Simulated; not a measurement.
**CoCl2, rutile type: relaxing cell and atoms**

Aim: in CoCl2, rutile type, a structure type of another compound, with these elements put in, relax cell and atoms, then read levels, charges and fields where it ends.

Method: DFT, PBE, collinear spin, plane waves, PAW.

### Step 1. The system as given

It takes space group P4_2/mnm (No. 136, tetragonal). The conventional cell has a = 5.688 Å, b = 5.688 Å, c = 3.739 Å, α = 90.00°, β = 90.00°, γ = 90.00°. Co (site symmetry mmm) has 6 Cl at 2.45 Å as nearest neighbours. Around Cl (site symmetry m2m) lie 3 Co at 2.45 Å.

The coordinates stand in the input below.

The first density is read from a saved solution for the starting cell.

### Step 2. The walk to rest

The input, input.yaml:

```yaml
crystal:
  lattice:
    - [5.68811573, 0.0, 0.0]
    - [0.0, 5.68811573, 0.0]
    - [0.0, 0.0, 3.73909241]
  atoms:
    - { symbol: Co, position: [0.0, 0.0, 0.0], spin: 3.0 }
    - { symbol: Co, position: [0.5, 0.5, 0.5], spin: -3.0 }
    - { symbol: Cl, position: [0.304, 0.304, 0.0] }
    - { symbol: Cl, position: [0.696, 0.696, 0.0] }
    - { symbol: Cl, position: [0.804, 0.196, 0.5] }
    - { symbol: Cl, position: [0.196, 0.804, 0.5] }
kpoints:
  mp_grid: { grid: [4, 4, 6], shift: [0, 0, 0] }
magnetization:
  spin_polarized: true
scf:
  occupations: { method: fermi_dirac }
  lower_state_search: "off"
hamiltonian:
  pseudopotentials: { kind: paw }
  xc: pbe
basis:
  ecutwfc: 420
  fft_grid_basis: typed
relax:
  max_steps: 60
  cell: { p_target: 0.0 }
output:
  forces: true
  stress: true
  eigenvalues: true
  bader: true
  populations: true
  elf: true
  write_potential: true
  volumetric_format: npy
  dos:
    e_range: [-12, 8]
    de: 0.05
    projected: { site_lists: { Cl: [Cl], Co: [Co] } }
  write_density: true
checkpoint:
  read: saved_state
```

Started as:

```bash
> dft run input.yaml --threads 2 --pin off --max-ram 4096MiB --backend cpu --events-out ev --progress --plain --runs-dir out
```

The program printed:

```text
Warning: checkpoint.read: basis.xc_grid differs: saved 1, current 2 (points along each axis for each point of the dense box; where the key is left out runs that use forces, runs that use the stress, dielectric runs by a finite field, finite-displacement phonons, runs of phonons.displacement_patterns under a GGA or a meta-GGA, phonons by method: dfpt, dielectric runs by the response, runs on support functions, runs on PAW files under a meta-GGA or a hybrid on one, runs at kind: all_electron or under a hybrid on a GGA, runs under a text's formulas of a gradient, and runs on PAW files that evaluate rPW86 or Becke's exchange or LYP's correlation can take a finer level, which can go by the root key accuracy; a number is taken as typed: the saved number, typed, holds this deck to the state's level, where the deck is accepted there); the SCF iterates at this deck's level from the saved density; a trajectory continued from that state goes on on another energy surface; basis.xc_grid: 1, typed and accepted, keeps it on the saved one
Warning: RAYON_NUM_THREADS=2 ignored (pool sized by the plan → 2); use --threads N
Engine: dft, aarch64-unknown-linux-gnu
Pseudopotentials: kind: paw
Pseudopotential: Co, paw, valence charge 17, recommended cutoff 420 eV (normal), Co.paw
Pseudopotential: Cl, paw, valence charge 7, recommended cutoff 420 eV (normal), Cl.paw
Functional definition: PBE
  parameter kappa = 0.804
  parameter beta = 0.06672455060314922
  exchange = pbe_x(kappa = kappa, mu = beta*pi^2/3)
  correlation = pbe_c(beta = beta)
Crystal: 6 atoms, lattice volume = 120.977 Å³
Basis set: ecut = 420 eV, 2393 PW (Γ), exchange–correlation on 80×80×50 points (8 copies of the dense FFT grid, shifted against one another)
Bands: 41, of which v1, the nominal top of the filled ones, is band 31 counted from 1 (30 counted from 0)
Symmetry: 8 space group operations
Space group: Cmmm (ITA 65), of the structure as read, at distance tolerance 4.9e-5 Å
Magnetic group: BNS 136.498 (UNI 1158), of the structure as read, at distance tolerance 4.9e-5 Å
k-points: 28 of 96
Non-local potential: Co, projectors of the file, l = 0: 3, l = 1: 2, l = 2: 3, l = 3: 1
Non-local potential: Cl, projectors of the file, l = 0: 2, l = 1: 2, l = 2: 2
PAW form: soft (Blöchl's): semilocal exchange-correlation on the pseudo side does not see the compensation charge
PAW one-centre angular grid: Co, 590 points (default); XC on 64 Gauss nodes
PAW one-centre angular grid: Cl, 110 points (default); XC on 64 Gauss nodes
Initial density: read from a saved state, or passed on in memory by an earlier SCF of this step, an earlier step, the calling program or the single point that the run made first
Starting moments: Σ|m| = 6 μB on 2 of 6 sites; this step starts from the density that it was given
Initial wavefunctions: pseudopotential atomic-orbital guess
Functional: x = pbe(κ = 0.804, μ = 0.2195149727645171), c = pbe(β = 0.06672455060314922)
iter 1 solved again at ethr=3.58e-5 eV; its pass at ethr=3.10e-3 eV (dr2=2.22e-2 eV) is discarded
SCF iter   1: F=—  HF=-14572.680770 eV  |F-HF|=—  |Δ(HF+E_count)|=         —  Δρ=1.20e-2 (↑1.20e-2 ↓1.20e-2)  dr2=2.21e-2  dr2_m=7.87e-2  M=0.001 μB ∫|m|=5.262 μB  β_m=1.00  ethr=3.58e-5  ⟨swp⟩=2.5  Hψ=13657  notcnv=0
preconditioner: auto → Kerker (q_TF=auto, 2.441 Å⁻¹)  [metal: Δε(μ)=0.167 eV  Ē_g=10.311 eV  σ=0.100 eV  W_gap=0.39  n_scr=30 (ndim 8)  ℏωp=22.9 eV  f_vac=0.059  D(μ)=2.91/eV (n_scr^D=18)]
spin=Collinear: Kerker preconditioning applied to the charge; magnetization (m = ρ↑ − ρ↓) channel mixes plain (no charge-response kernel on spin).
SCF iter   2: F=—  HF=-14573.268261 eV  |F-HF|=—  |Δ(HF+E_count)|=   5.87e-1  Δρ=6.08e-3 (↑6.05e-3 ↓6.08e-3)  dr2=1.06e-2  dr2_m=4.04e-4  M=-0.003 μB ∫|m|=5.256 μB  β_m=1.00  ethr=3.56e-5  ⟨swp⟩=2.7  Hψ=4334  notcnv=0
SCF iter   3: F=—  HF=-14573.448713 eV  |F-HF|=—  |Δ(HF+E_count)|=   1.80e-1  Δρ=2.03e-3 (↑1.95e-3 ↓2.03e-3)  dr2=3.07e-3  dr2_m=3.92e-4  M=0.016 μB ∫|m|=5.255 μB  β_m=0.30  ethr=1.72e-5  ⟨swp⟩=2.0  Hψ=4135  notcnv=0  defer=9
SCF iter   4: F=—  HF=-14573.475748 eV  |F-HF|=—  |Δ(HF+E_count)|=   2.70e-2  Δρ=1.62e-3 (↑1.62e-3 ↓1.52e-3)  dr2=6.42e-3  dr2_m=9.31e-4  M=-0.027 μB ∫|m|=5.255 μB  β_m=0.30  ethr=4.95e-6  ⟨swp⟩=2.0  Hψ=3874  notcnv=0  defer=11
SCF iter   5: F=—  HF=-14573.478692 eV  |F-HF|=—  |Δ(HF+E_count)|=   2.94e-3  Δρ=3.14e-4 (↑3.14e-4 ↓2.77e-4)  dr2=2.08e-4  dr2_m=2.44e-5  M=-0.005 μB ∫|m|=5.255 μB  β_m=1.00  ethr=4.95e-6  ⟨swp⟩=1.0  Hψ=2281  notcnv=0  defer=11
SCF iter   6: F=—  HF=-14573.478960 eV  |F-HF|=—  |Δ(HF+E_count)|=   2.68e-4  Δρ=4.39e-4 (↑2.83e-4 ↓4.39e-4)  dr2=2.20e-4  dr2_m=9.29e-5  M=0.004 μB ∫|m|=5.256 μB  β_m=0.30  ethr=3.36e-7  ⟨swp⟩=2.6  Hψ=3728  notcnv=0  defer=11
SCF iter   7: F=—  HF=-14573.478974 eV  |F-HF|=—  |Δ(HF+E_count)|=   1.49e-5  Δρ=2.57e-4 (↑1.54e-4 ↓2.57e-4)  dr2=7.70e-5  dr2_m=3.09e-5  M=0.002 μB ∫|m|=5.256 μB  β_m=0.30  ethr=3.36e-7  ⟨swp⟩=1.0  Hψ=2281  notcnv=0  defer=11
SCF iter   8: F=—  HF=-14573.483551 eV  |F-HF|=—  |Δ(HF+E_count)|=   4.58e-3  Δρ=8.46e-5 (↑8.46e-5 ↓3.53e-5)  dr2=1.08e-5  dr2_m=1.88e-6  M=-0.001 μB ∫|m|=5.256 μB  β_m=1.00  ethr=1.24e-7  ⟨swp⟩=2.0  Hψ=3581  notcnv=0  defer=11
SCF iter   9: F=—  HF=-14573.483556 eV  |F-HF|=—  |Δ(HF+E_count)|=   4.94e-6  Δρ=5.94e-5 (↑5.85e-5 ↓5.94e-5)  dr2=4.46e-6  dr2_m=2.93e-6  M=0.000 μB ∫|m|=5.256 μB  β_m=0.30  ethr=1.74e-8  ⟨swp⟩=2.6  Hψ=3379  notcnv=0  defer=11
SCF iter  10: F=—  HF=-14573.483559 eV  |F-HF|=—  |Δ(HF+E_count)|=   2.32e-6  Δρ=4.22e-5 (↑4.22e-5 ↓2.93e-5)  dr2=1.46e-6  dr2_m=1.05e-6  M=0.000 μB ∫|m|=5.256 μB  β_m=0.30  ethr=7.19e-9  ⟨swp⟩=2.0  Hψ=2813  notcnv=0  defer=11
SCF iter  11: F=—  HF=-14573.483559 eV  |F-HF|=—  |Δ(HF+E_count)|=   2.89e-7  Δρ=1.53e-5 (↑1.45e-5 ↓1.53e-5)  dr2=1.98e-7  dr2_m=1.59e-7  M=-0.000 μB ∫|m|=5.256 μB  β_m=0.30  ethr=2.35e-9  ⟨swp⟩=2.3  Hψ=3284  notcnv=0  defer=11
SCF iter  12: F=—  HF=-14573.483559 eV  |F-HF|=—  |Δ(HF+E_count)|=   7.43e-8  Δρ=2.22e-5 (↑2.20e-5 ↓2.22e-5)  dr2=5.95e-7  dr2_m=3.97e-7  M=0.000 μB ∫|m|=5.256 μB  β_m=0.30  ethr=1.61e-10  ⟨swp⟩=8.1  Hψ=13017  notcnv=0
Mixer restart at iter 12: flushing history
spin-set hold released at iteration 12 (site moments contracting): the magnetisation degrees of freedom join the quasi-Newton model from the next iteration; the mixer history was flushed
SCF iter  13: F=—  HF=-14573.483559 eV  |F-HF|=—  |Δ(HF+E_count)|=   1.13e-7  Δρ=2.16e-5 (↑2.16e-5 ↓1.76e-5)  dr2=1.53e-6  dr2_m=5.50e-8  M=-0.001 μB ∫|m|=5.256 μB  β_m=0.24  ethr=3.19e-10  ⟨swp⟩=2.1  Hψ=3313  notcnv=0
SCF iter  14: F=—  HF=-14573.483559 eV  |F-HF|=—  |Δ(HF+E_count)|=   3.93e-8  Δρ=1.73e-5 (↑1.60e-5 ↓1.73e-5)  dr2=3.63e-7  dr2_m=2.24e-7  M=0.000 μB ∫|m|=5.256 μB  β_m=0.36  ethr=3.19e-10  ⟨swp⟩=2.0  Hψ=2985  notcnv=0
SCF iter  15: F=—  HF=-14573.483559 eV  |F-HF|=—  |Δ(HF+E_count)|=   8.48e-8  Δρ=9.94e-6 (↑9.94e-6 ↓9.01e-6)  dr2=1.97e-7  dr2_m=5.86e-8  M=0.000 μB ∫|m|=5.256 μB  β_m=0.42  ethr=3.19e-10  ⟨swp⟩=1.8  Hψ=2478  notcnv=0
SCF iter  16: F=-14573.483559 eV  HF=-14573.483559 eV  |F-HF|=1.52e-8  |Δ(HF+E_count)|=   1.33e-8  Δρ=2.98e-6 (↑2.84e-6 ↓2.98e-6)  dr2=2.32e-8  dr2_m=4.10e-9  M=0.000 μB ∫|m|=5.256 μB  ethr=1.61e-10  ⟨swp⟩=6.1  Hψ=12443  notcnv=0
the search or the solves at the SCF's close seem to have found levels that the self-consistency loop had missed (the run counts 1). By its estimate they hold under 1e-12 electrons; where the run keeps them, the occupations were computed again with them
SCF 1 converged in 16 iterations: F = -14573.483559 eV  dr2 = 2.32e-8
relax step   1: F+E_penalty+E_count = -14573.48355913 eV  Δ(F+E_penalty+E_count) = +0.000e0 eV  max|allowed force component| = 1.431e-2 eV/Å  Δτ_max = 0.0000 Å  P = -1.078 GPa  Ω = 120.977 Å³  (16 SCF iters, dr2 threshold 1.00e-7 eV, accepted)
Crystal: 6 atoms, lattice volume = 119.665 Å³
Basis set: ecut = 420 eV, 2353 PW (Γ), exchange–correlation on 80×80×50 points (8 copies of the dense FFT grid, shifted against one another)
Initial density: handed on by an earlier stage of this run
Initial wavefunctions: those handed on with the density
iter 1 solved again at ethr=1.04e-5 eV; its pass at ethr=3.10e-3 eV (dr2=6.43e-3 eV) is discarded
SCF iter   1: F=—  HF=-14573.497142 eV  |F-HF|=—  |Δ(HF+E_count)|=         —  Δρ=1.93e-3 (↑1.93e-3 ↓1.92e-3)  dr2=6.44e-3  dr2_m=2.20e-3  M=0.000 μB ∫|m|=5.219 μB  β_m=0.30  ethr=1.04e-5  ⟨swp⟩=2.9  Hψ=11623  notcnv=0
preconditioner: auto → Kerker (q_TF=auto, 2.445 Å⁻¹)  [metal: Δε(μ)=0.131 eV  Ē_g=10.412 eV  σ=0.100 eV  W_gap=0.32  n_scr=30 (ndim 8)  ℏωp=23.0 eV  f_vac=0.062  D(μ)=3.15/eV (n_scr^D=18)]
spin=Collinear: Kerker preconditioning applied to the charge; magnetization (m = ρ↑ − ρ↓) channel mixes plain (no charge-response kernel on spin).
SCF iter   2: F=—  HF=-14573.496921 eV  |F-HF|=—  |Δ(HF+E_count)|=   2.21e-4  Δρ=1.17e-3 (↑1.16e-3 ↓1.17e-3)  dr2=1.87e-3  dr2_m=8.16e-4  M=-0.000 μB ∫|m|=5.225 μB  β_m=0.45  ethr=1.04e-5  ⟨swp⟩=1.2  Hψ=2313  notcnv=0
SCF iter   3: F=—  HF=-14573.497117 eV  |F-HF|=—  |Δ(HF+E_count)|=   1.95e-4  Δρ=6.38e-4 (↑6.38e-4 ↓5.78e-4)  dr2=1.09e-3  dr2_m=1.84e-4  M=0.001 μB ∫|m|=5.221 μB  β_m=0.46  ethr=3.01e-6  ⟨swp⟩=2.8  Hψ=4040  notcnv=0
SCF iter   4: F=—  HF=-14573.497088 eV  |F-HF|=—  |Δ(HF+E_count)|=   2.88e-5  Δρ=3.15e-4 (↑3.15e-4 ↓2.97e-4)  dr2=2.12e-4  dr2_m=3.67e-5  M=-0.003 μB ∫|m|=5.224 μB  β_m=0.73  ethr=1.75e-6  ⟨swp⟩=2.0  Hψ=2779  notcnv=0
SCF iter   5: F=—  HF=-14573.497239 eV  |F-HF|=—  |Δ(HF+E_count)|=   1.51e-4  Δρ=1.14e-3 (↑1.03e-3 ↓1.14e-3)  dr2=3.40e-3  dr2_m=5.00e-4  M=0.021 μB ∫|m|=5.224 μB  β_m=0.73  ethr=3.41e-7  ⟨swp⟩=2.1  Hψ=3260  notcnv=0
SCF iter   6: F=—  HF=-14573.497160 eV  |F-HF|=—  |Δ(HF+E_count)|=   7.84e-5  Δρ=1.62e-4 (↑1.62e-4 ↓9.97e-5)  dr2=4.51e-5  dr2_m=6.08e-6  M=-0.002 μB ∫|m|=5.223 μB  β_m=0.83  ethr=3.41e-7  ⟨swp⟩=2.1  Hψ=3185  notcnv=0
SCF iter   7: F=—  HF=-14573.497173 eV  |F-HF|=—  |Δ(HF+E_count)|=   1.29e-5  Δρ=6.94e-5 (↑6.53e-5 ↓6.94e-5)  dr2=9.91e-6  dr2_m=1.26e-6  M=-0.000 μB ∫|m|=5.221 μB  β_m=0.92  ethr=7.28e-8  ⟨swp⟩=2.6  Hψ=4012  notcnv=0
SCF iter   8: F=—  HF=-14573.497176 eV  |F-HF|=—  |Δ(HF+E_count)|=   2.41e-6  Δρ=1.98e-5 (↑1.98e-5 ↓1.60e-5)  dr2=6.71e-7  dr2_m=9.02e-8  M=0.000 μB ∫|m|=5.221 μB  β_m=0.84  ethr=1.60e-8  ⟨swp⟩=2.1  Hψ=3072  notcnv=0
SCF iter   9: F=-14573.497176 eV  HF=-14573.497176 eV  |F-HF|=4.83e-9  |Δ(HF+E_count)|=   1.75e-7  Δρ=7.57e-6 (↑4.48e-6 ↓7.57e-6)  dr2=1.22e-7  dr2_m=1.02e-8  M=0.000 μB ∫|m|=5.221 μB  ethr=9.68e-10  ⟨swp⟩=9.6  Hψ=15814  notcnv=0
SCF 2 converged in 9 iterations: F = -14573.497176 eV  dr2 = 1.22e-7
relax step   2: F+E_penalty+E_count = -14573.49717576 eV  Δ(F+E_penalty+E_count) = -1.362e-2 eV  max|allowed force component| = 6.259e-2 eV/Å  Δτ_max = 0.0124 Å  P = -0.549 GPa  Ω = 119.665 Å³  energy of the carried Pulay correction = +3.545e-4 eV  (9 SCF iters, dr2 threshold 6.00e-7 eV, accepted)
Crystal: 6 atoms, lattice volume = 118.290 Å³
Basis set: ecut = 420 eV, 2321 PW (Γ), exchange–correlation on 80×80×50 points (8 copies of the dense FFT grid, shifted against one another)
iter 1 solved again at ethr=1.53e-5 eV; its pass at ethr=3.10e-3 eV (dr2=9.48e-3 eV) is discarded
SCF iter   1: F=—  HF=-14573.503956 eV  |F-HF|=—  |Δ(HF+E_count)|=         —  Δρ=1.93e-3 (↑1.93e-3 ↓1.92e-3)  dr2=9.43e-3  dr2_m=2.38e-3  M=0.000 μB ∫|m|=5.175 μB  β_m=0.30  ethr=1.53e-5  ⟨swp⟩=1.9  Hψ=10085  notcnv=0
preconditioner: auto → Kerker (q_TF=auto, 2.450 Å⁻¹)  [metal: Δε(μ)=0.051 eV  Ē_g=10.463 eV  σ=0.100 eV  W_gap=0.13  n_scr=30 (ndim 8)  ℏωp=23.2 eV  f_vac=0.060  D(μ)=3.78/eV (n_scr^D=30)]
spin=Collinear: Kerker preconditioning applied to the charge; magnetization (m = ρ↑ − ρ↓) channel mixes plain (no charge-response kernel on spin).
SCF iter   2: F=—  HF=-14573.503036 eV  |F-HF|=—  |Δ(HF+E_count)|=   9.20e-4  Δρ=9.60e-4 (↑9.54e-4 ↓9.60e-4)  dr2=1.99e-3  dr2_m=6.78e-4  M=-0.000 μB ∫|m|=5.186 μB  β_m=0.39  ethr=1.52e-5  ⟨swp⟩=1.6  Hψ=2385  notcnv=0
SCF iter   3: F=—  HF=-14573.502814 eV  |F-HF|=—  |Δ(HF+E_count)|=   2.21e-4  Δρ=5.62e-4 (↑5.62e-4 ↓5.12e-4)  dr2=1.03e-3  dr2_m=1.85e-4  M=0.001 μB ∫|m|=5.186 μB  β_m=0.48  ethr=3.20e-6  ⟨swp⟩=1.6  Hψ=2679  notcnv=0
SCF iter   4: F=—  HF=-14573.502693 eV  |F-HF|=—  |Δ(HF+E_count)|=   1.22e-4  Δρ=4.83e-4 (↑4.83e-4 ↓2.56e-4)  dr2=4.04e-4  dr2_m=5.42e-5  M=-0.006 μB ∫|m|=5.190 μB  β_m=0.67  ethr=1.66e-6  ⟨swp⟩=2.2  Hψ=3047  notcnv=0
SCF iter   5: F=—  HF=-14573.502838 eV  |F-HF|=—  |Δ(HF+E_count)|=   1.45e-4  Δρ=1.39e-3 (↑1.11e-3 ↓1.39e-3)  dr2=4.47e-3  dr2_m=6.63e-4  M=0.024 μB ∫|m|=5.190 μB  β_m=0.67  ethr=6.52e-7  ⟨swp⟩=2.0  Hψ=2907  notcnv=0
SCF iter   6: F=—  HF=-14573.502714 eV  |F-HF|=—  |Δ(HF+E_count)|=   1.24e-4  Δρ=8.09e-5 (↑7.30e-5 ↓8.09e-5)  dr2=1.72e-5  dr2_m=1.27e-6  M=-0.000 μB ∫|m|=5.188 μB  β_m=0.83  ethr=6.52e-7  ⟨swp⟩=2.0  Hψ=2814  notcnv=0
SCF iter   7: F=—  HF=-14573.502724 eV  |F-HF|=—  |Δ(HF+E_count)|=   9.94e-6  Δρ=7.87e-5 (↑7.87e-5 ↓3.02e-5)  dr2=9.20e-6  dr2_m=1.51e-6  M=0.001 μB ∫|m|=5.188 μB  β_m=0.92  ethr=2.77e-8  ⟨swp⟩=2.0  Hψ=3350  notcnv=0
SCF iter   8: F=—  HF=-14573.502726 eV  |F-HF|=—  |Δ(HF+E_count)|=   2.23e-6  Δρ=2.76e-5 (↑2.76e-5 ↓2.34e-5)  dr2=1.76e-6  dr2_m=2.89e-7  M=-0.000 μB ∫|m|=5.188 μB  β_m=0.95  ethr=1.48e-8  ⟨swp⟩=2.5  Hψ=3503  notcnv=0
SCF iter   9: F=-14573.502726 eV  HF=-14573.502726 eV  |F-HF|=3.04e-7  |Δ(HF+E_count)|=   2.15e-7  Δρ=1.43e-5 (↑1.43e-5 ↓6.93e-6)  dr2=4.00e-7  dr2_m=3.32e-8  M=-0.000 μB ∫|m|=5.188 μB  ethr=9.68e-10  ⟨swp⟩=9.0  Hψ=14714  notcnv=0
SCF 3 converged in 9 iterations: F = -14573.502726 eV  dr2 = 4.00e-7
relax step   3: F+E_penalty+E_count = -14573.50272596 eV  Δ(F+E_penalty+E_count) = -5.550e-3 eV  max|allowed force component| = 2.266e-2 eV/Å  Δτ_max = 0.0080 Å  P = +0.151 GPa  Ω = 118.290 Å³  energy of the carried Pulay correction = +7.305e-4 eV  (9 SCF iters, dr2 threshold 6.00e-7 eV, accepted)
Crystal: 6 atoms, lattice volume = 118.717 Å³
Basis set: ecut = 420 eV, 2329 PW (Γ), exchange–correlation on 80×80×50 points (8 copies of the dense FFT grid, shifted against one another)
iter 1 solved again at ethr=1.96e-6 eV; its pass at ethr=3.10e-3 eV (dr2=1.21e-3 eV) is discarded
SCF iter   1: F=—  HF=-14573.504003 eV  |F-HF|=—  |Δ(HF+E_count)|=         —  Δρ=6.76e-4 (↑6.76e-4 ↓6.62e-4)  dr2=1.16e-3  dr2_m=1.93e-4  M=-0.000 μB ∫|m|=5.202 μB  β_m=0.30  ethr=1.96e-6  ⟨swp⟩=2.2  Hψ=10067  notcnv=0
preconditioner: auto → Kerker (q_TF=auto, 2.448 Å⁻¹)  [metal: Δε(μ)=0.039 eV  Ē_g=10.452 eV  σ=0.100 eV  W_gap=0.10  n_scr=30 (ndim 8)  ℏωp=23.1 eV  f_vac=0.065  D(μ)=4.05/eV (n_scr^D=38)]
spin=Collinear: Kerker preconditioning applied to the charge; magnetization (m = ρ↑ − ρ↓) channel mixes plain (no charge-response kernel on spin).
```

(Part 1 of 2 ends here.)

Time and hardware: the run behind this (6 atoms in its input) took 89 s on 2 threads of Arm Neoverse V1, with a peak memory of 0.53 GiB. The host was shared, so the time is rough. The program was a development build.
